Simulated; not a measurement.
**Computed properties of ZnS (honeycomb monolayer)**

All numbers come from an electronic-structure code. Values at 0 K without nuclear motion; spin polarisation is off, and the phase may be a hypothetical one.

ZnS (honeycomb monolayer), relaxed with r2SCAN. The sheet's in-plane cell has a = 3.851 Å, b = 3.851 Å (γ = 120.0°), and its outermost atoms lie 0.00 Å apart along the normal. Zn has 3 S at 2.22 Å; S has 3 Zn at 2.22 Å.

```yaml
crystal:
  lattice:
    - [3.85070, 0.00000, 0.00000]
    - [-1.92535, 3.33480, 0.00000]
    - [0.00000, 0.00000, 24.60000]
  atoms:
    - { symbol: Zn, position: [0.33333, 0.66667, 0.33332] }
    - { symbol: S, position: [0.66667, 0.33333, 0.33335] }
```
Periodic in the plane only; c spans the vacuum.

Relaxed lattice by functional, symmetry kept:
```tsv
functional	k mesh	a (Å)	thickness (Å)
PBE	12×12×1	3.884	0.00
r2SCAN	12×12×1	3.851	0.00
PBEsol	12×12×1	3.833	0.00
LDA	12×12×1	3.793	0.00
HSE06	6×6×1	3.878	0.00
```

On this one geometry the levels give:

| level | k mesh | gap (eV) | kind | edges | least direct gap (eV) |
| --- | --- | --- | --- | --- | --- |
| LDA | 12×12×1 | 2.47 | direct | Γ | 2.47 |
| PBE | 12×12×1 | 2.65 | direct | Γ | 2.65 |
| r2SCAN | 12×12×1 | 3.21 | direct | Γ | 3.21 |
| r2SCANh | 6×6×1 | 3.92 | direct | Γ | 3.92 |
| HSE06 | 6×6×1 | 3.93 | direct | Γ | 3.93 |
| PBE0 | 6×6×1 | 4.63 | direct | Γ | 4.63 |

PBE: smearing of 0.02 eV; the others have fixed occupations.
Wave cutoffs: 420 eV, 500 eV (r2SCAN, r2SCANh). Set aside, since their points miss a band edge that the other levels read or their mesh is too coarse: Hartree-Fock.

With HSE06 the gap is 3.93 eV and direct, at Γ.

r2SCAN covers 44 % of the step from PBE to HSE06. All these functionals give a gap of the same kind, direct.

The meshes of the hybrids are coarse, so their gaps aren't converged to the digits shown.

Run times: 11 timed runs behind this (inputs of 2 atoms) took 3.9 to 76 s of wall time each (median 26 s), on 2 threads of AMD EPYC 7R13 (Zen 3), plus one NVIDIA H100 GPU for 8 of the runs. Of these: LDA single point, 3.9 s on 2 threads; PBEsol relaxation, 20 s on one NVIDIA H100 GPU, with 2 threads; PBE relaxation, 40 s on one NVIDIA H100 GPU, with 2 threads; HSE06 relaxation, 76 s on one NVIDIA H100 GPU, with 2 threads. Each time covers all that its run computed. The hosts were shared, so the times are rough. The program was a development build.
